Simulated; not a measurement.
input.yaml

```yaml
crystal:
  lattice:
    - [0.0, 1.7380692641, 1.7380692641]
    - [1.7380692641, 0.0, 1.7380692641]
    - [1.7380692641, 1.7380692641, 0.0]
  atoms:
    - { symbol: Ni, position: [0.0, 0.0, 0.0], spin: 0.807 }
hamiltonian:
  xc: r2scan
  pseudopotentials:
    kind: paw
    paw:
      Ni: "pseudopotentials/Ni.paw"
basis:
  ecutwfc: 500
  fft_grid_basis: typed
kpoints:
  mp_grid: { grid: [15, 15, 15], shift: [0, 0, 0] }
magnetization:
  spin_polarized: true
scf:
  occupations: { method: methfessel_paxton, width: 0.6 }
  lower_state_search: "off"
output:
  stress: true
```

Output

```
Engine: dft, x86_64-unknown-linux-gnu
Pseudopotentials: kind: paw
Pseudopotential: Ni, paw, valence charge 18, recommended cutoff 500 eV (meta_gga) 
Functional definition: r2SCAN
  parameter k0 = 0.174
  parameter k1 = 0.065
  parameter a1 = 4.9479
  exchange = r2scan_x(k0 = k0, k1 = k1, a1 = a1)
  correlation = r2scan_c
Crystal: 1 atoms, lattice volume = 10.501 Å³
Basis set: ecut = 500 eV, 283 PW (Γ), exchange–correlation on 72×72×72 points (64 copies of the dense FFT grid, shifted against one another)
Bands: 14, of which v1, the nominal top of the filled ones, is band 9 counted from 1 (8 counted from 0)
Symmetry: 48 space group operations
Space group: Fm-3m (ITA 225), of the structure as read, at distance tolerance 2.2e-5 Å
Magnetic group: BNS 225.116 (UNI 1618), of the structure as read, at distance tolerance 2.2e-5 Å
k-points: 120 of 3375
Non-local potential: Ni, projectors of the file, l = 0: 3, l = 1: 2, l = 2: 3, l = 3: 1
PAW form: soft (Blöchl's): semilocal exchange-correlation on the pseudo side does not see the compensation charge
PAW frozen core: Ni, regenerated for the run's functional (the file was generated under x = pbe(κ = 0.804, μ = 0.2195149727645171), c = pbe(β = 0.06672455060314922))
PAW one-centre angular grid: Ni, 590 points (default); XC on 160 Gauss nodes
Initial density: superposition of atomic densities (chi_scale 0.1, normalization cell)
Starting moments: Σ|m| = 0.807 μB on 1 of 1 site
Initial wavefunctions: pseudopotential atomic-orbital guess
Functional: x = r2scan, c = r2scan; τ floored in thin density (d = 2e-4 eV/Å³)
iter 1 solved again at ethr=4.67e-4 eV; its pass at ethr=3.10e-3 eV (dr2=8.40e-2 eV) is discarded
SCF iter   1: F=—  HF=-5845.137788 eV  |F-HF|=—  |Δ(HF+E_count)|=         —  Δρ=3.36e-2 (↑3.36e-2 ↓1.48e-2)  dr2=8.31e-2  dr2_τ=7.40e-3  dr2_m=2.13e-2  M=0.720 μB ∫|m|=0.759 μB  β_m=0.30  ethr=4.67e-4  ⟨swp⟩=1.0  Hψ=20611  notcnv=0
SCF iter   2: F=—  HF=-5845.231160 eV  |F-HF|=—  |Δ(HF+E_count)|=   9.34e-2  S|Δr|=    0.00e0  Δρ=1.74e-2 (↑1.74e-2 ↓1.48e-2)  dr2=5.43e-3  dr2_τ=3.51e-4  dr2_m=1.90e-2  M=0.728 μB ∫|m|=0.786 μB  β_m=1.00  ethr=4.62e-4  ⟨swp⟩=2.4  Hψ=5489  notcnv=0  κ⁻¹=1.0e0(r=1)
SCF iter   3: F=—  HF=-5845.246083 eV  |F-HF|=—  |Δ(HF+E_count)|=   1.49e-2  S|Δr|=    0.00e0  Δρ=1.09e-2 (↑1.09e-2 ↓7.58e-3)  dr2=6.86e-3  dr2_τ=7.75e-5  dr2_m=2.84e-3  M=0.717 μB ∫|m|=0.827 μB  β_m=1.00  ethr=3.01e-5  ⟨swp⟩=2.2  Hψ=5524  notcnv=0  κ⁻¹=3.7e-3(r=2)
SCF iter   4: F=—  HF=-5845.263756 eV  |F-HF|=—  |Δ(HF+E_count)|=   1.77e-2  S|Δr|=    0.00e0  Δρ=5.50e-3 (↑1.22e-3 ↓5.50e-3)  dr2=8.06e-4  dr2_τ=1.48e-5  dr2_m=1.07e-3  M=0.720 μB ∫|m|=0.850 μB  β_m=1.00  ethr=3.01e-5  ⟨swp⟩=2.0  Hψ=6302  notcnv=0  κ⁻¹=9.4e-4(r=3)
SCF iter   5: F=—  HF=-5845.271314 eV  |F-HF|=—  |Δ(HF+E_count)|=   7.56e-3  S|Δr|=    0.00e0  Δρ=2.12e-3 (↑2.12e-3 ↓1.99e-3)  dr2=2.31e-4  dr2_τ=3.38e-6  dr2_m=2.21e-4  M=0.720 μB ∫|m|=0.860 μB  β_m=1.00  ethr=4.48e-6  ⟨swp⟩=2.2  Hψ=5615  notcnv=0  κ⁻¹=2.2e-5(r=4)
SCF iter   6: F=—  HF=-5845.279008 eV  |F-HF|=—  |Δ(HF+E_count)|=   7.69e-3  S|Δr|=    0.00e0  Δρ=2.19e-3 (↑2.05e-3 ↓2.19e-3)  dr2=1.74e-4  dr2_τ=2.13e-6  dr2_m=1.79e-4  M=0.723 μB ∫|m|=0.869 μB  β_m=1.00  ethr=1.28e-6  ⟨swp⟩=2.1  Hψ=5462  notcnv=0  κ⁻¹=4.5e-7(r=5)
SCF iter   7: F=—  HF=-5845.283955 eV  |F-HF|=—  |Δ(HF+E_count)|=   4.95e-3  S|Δr|=    0.00e0  Δρ=3.36e-3 (↑1.30e-3 ↓3.36e-3)  dr2=5.93e-4  dr2_τ=2.95e-6  dr2_m=1.69e-4  M=0.728 μB ∫|m|=0.878 μB  β_m=1.00  ethr=9.64e-7  ⟨swp⟩=2.0  Hψ=5646  notcnv=0  κ⁻¹=3.2e-7(r=6)
SCF iter   8: F=—  HF=-5845.287051 eV  |F-HF|=—  |Δ(HF+E_count)|=   3.10e-3  S|Δr|=    0.00e0  Δρ=3.25e-3 (↑1.71e-3 ↓3.25e-3)  dr2=8.60e-4  dr2_τ=5.29e-6  dr2_m=7.14e-5  M=0.730 μB ∫|m|=0.884 μB  β_m=1.00  ethr=9.64e-7  ⟨swp⟩=2.4  Hψ=5114  notcnv=0  κ⁻¹=2.2e-8(r=7)
SCF iter   9: F=—  HF=-5845.289205 eV  |F-HF|=—  |Δ(HF+E_count)|=   2.15e-3  S|Δr|=    0.00e0  Δρ=3.15e-3 (↑2.23e-3 ↓3.15e-3)  dr2=7.00e-4  dr2_τ=9.67e-6  dr2_m=3.55e-5  M=0.732 μB ∫|m|=0.887 μB  β_m=1.20  ethr=9.64e-7  ⟨swp⟩=2.1  Hψ=4467  notcnv=0
Mixer restart at iter 9: flushing history
spin-set hold released at iteration 9 (site moments contracting): the magnetisation degrees of freedom join the quasi-Newton model from the next iteration; the mixer history was flushed
SCF iter  10: F=—  HF=-5845.290710 eV  |F-HF|=—  |Δ(HF+E_count)|=   1.50e-3  S|Δr|=    0.00e0  Δρ=2.03e-3 (↑1.67e-3 ↓2.03e-3)  dr2=1.56e-4  dr2_τ=5.70e-6  dr2_m=8.70e-6  M=0.732 μB ∫|m|=0.890 μB  β_m=1.20  ethr=9.64e-7  ⟨swp⟩=2.3  Hψ=5622  notcnv=0  κ⁻¹=1.0e0(r=1)
SCF iter  11: F=—  HF=-5845.291910 eV  |F-HF|=—  |Δ(HF+E_count)|=   1.20e-3  S|Δr|=    0.00e0  Δρ=1.83e-3 (↑1.30e-3 ↓1.83e-3)  dr2=1.32e-4  dr2_τ=2.76e-6  dr2_m=2.51e-5  M=0.734 μB ∫|m|=0.894 μB  β_m=1.20  ethr=8.66e-7  ⟨swp⟩=2.1  Hψ=4425  notcnv=0  κ⁻¹=2.6e-2(r=2)
SCF iter  12: F=—  HF=-5845.293648 eV  |F-HF|=—  |Δ(HF+E_count)|=   1.74e-3  S|Δr|=    0.00e0  Δρ=4.73e-4 (↑3.75e-4 ↓4.73e-4)  dr2=7.95e-6  dr2_τ=2.39e-7  dr2_m=3.83e-7  M=0.738 μB ∫|m|=0.903 μB  β_m=1.20  ethr=7.36e-7  ⟨swp⟩=2.0  Hψ=5518  notcnv=0  κ⁻¹=1.3e-2(r=3)
SCF iter  13: F=—  HF=-5845.293908 eV  |F-HF|=—  |Δ(HF+E_count)|=   2.60e-4  S|Δr|=    0.00e0  Δρ=7.96e-5 (↑7.96e-5 ↓6.36e-5)  dr2=4.53e-7  dr2_τ=2.72e-9  dr2_m=2.27e-7  M=0.739 μB ∫|m|=0.906 μB  β_m=1.20  ethr=4.42e-8  ⟨swp⟩=2.1  Hψ=5793  notcnv=0  κ⁻¹=6.0e-4(r=4)
SCF iter  14: F=—  HF=-5845.293920 eV  |F-HF|=—  |Δ(HF+E_count)|=   1.20e-5  S|Δr|=    0.00e0  Δρ=5.84e-5 (↑3.97e-5 ↓5.84e-5)  dr2=1.57e-7  dr2_τ=1.07e-9  dr2_m=1.35e-7  M=0.740 μB ∫|m|=0.907 μB  β_m=1.20  ethr=2.52e-9  ⟨swp⟩=2.1  Hψ=5587  notcnv=0  κ⁻¹=4.5e-5(r=5)
SCF iter  15: F=—  HF=-5845.293932 eV  |F-HF|=—  |Δ(HF+E_count)|=   1.12e-5  S|Δr|=    0.00e0  Δρ=2.16e-5 (↑9.04e-6 ↓2.16e-5)  dr2=1.39e-8  dr2_τ=2.82e-10  dr2_m=1.85e-8  M=0.740 μB ∫|m|=0.908 μB  β_m=1.20  ethr=5.56e-10  ⟨swp⟩=5.3  Hψ=13327  notcnv=0  κ⁻¹=1.4e-5(r=6)
SCF iter  16: F=-5845.293932 eV  HF=-5845.293932 eV  |F-HF|=1.50e-9  |Δ(HF+E_count)|=   4.87e-7  S|Δr|=    0.00e0  Δρ=2.96e-6 (↑2.96e-6 ↓2.88e-6)  dr2=2.15e-9  dr2_τ=3.54e-12  dr2_m=8.62e-12  M=0.740 μB ∫|m|=0.908 μB  ethr=7.73e-11  ⟨swp⟩=4.8  Hψ=11865  notcnv=0
SCF 1 converged in 16 iterations: F = -5845.293932 eV  dr2 = 2.15e-9
this state was not tested for a lower state beside it, because cold or Methfessel-Paxton smearing, or corrected tetrahedra, fill the levels in a way that the test cannot read (fill_not_monotonic; see scf.lower_state_search)
SCF converged after 16 iterations
Magnetization: 0.7403 μB (9.3701 up, 8.6299 down)
Absolute magnetization: 0.9091 μB (∫|ρ↑−ρ↓|, with the PAW one-centre terms)
Spin contamination: 0.0202 ħ² per cell (⟨S²⟩ above its minimum at these occupations)
Per-site moments (μB) at R_I (Å): [(0.8076208831782072, 1.0139254643240434)]
Free energy (F): -5845.293932 eV
Harris-Foulkes:  -5845.293932 eV  (|F-HF|=1.50e-9)
Internal energy: -5845.288459 eV  (E = F + TS)
E sigma→0 (E₀):  -5845.292564 eV
Entropy (-TS):   -0.005473 eV (-5.473 meV/atom)
Fermi energy:    18.898082 eV
--- Per-component energies (eV) ---
  E_band       = -297.172407
  E_kinetic    = 282.316595
  E_local      = -3384.392750  (includes V_loc(G=0)·N_el)
  E_nonlocal   = 640.120391
  E_hartree    = 1416.655442
  E_xc         = -78.978651
  E_vxc        = -117.269251  (∫ρ·V_xc dr)
  E_paw        = -1643.932700  (= ΣΔE_a)
  E_vpaw       = -559.962850  (= ΣTr[D̂ρ^β])
  E_aug_tail   = 0.000240  (compensation charges beyond the density's cutoff)
  E_vtau       = 8.700852  (kinetic-family band-sum trace: ∫τ·v_τ [+ j·A + Jᵃ·Aᵃ] dr)
  E_ewald      = -3076.776958
  E_core_change = -0.300069  (= ΣΔE_core)
  E_smearing   = -0.005473  (= −TS)
  E_closure    = -0.000000  (closes the sum)
  Σ components = -5845.293932   (vs F -5845.293932, Δ=0.00e0)
--- Stress (GPa, compression-positive) ---
        0.372831       0.000000      -0.000000
        0.000000       0.372831       0.000000
       -0.000000      -0.000000       0.372831
  P = ⅓ Tr σ = 0.3728 GPa (3.728 kbar)
```

Command:

```sh
dft run input.yaml --threads 2 --pin off --max-ram 5120MiB --backend cpu --events-out ev --progress --plain --runs-dir out
```

On 2 threads of Intel(R) Xeon(R) Platinum 8488C (Sapphire Rapids) (shared host) this took about 2.6 s of wall time and 4.8 s of CPU time, with 0.35 GiB at the peak.
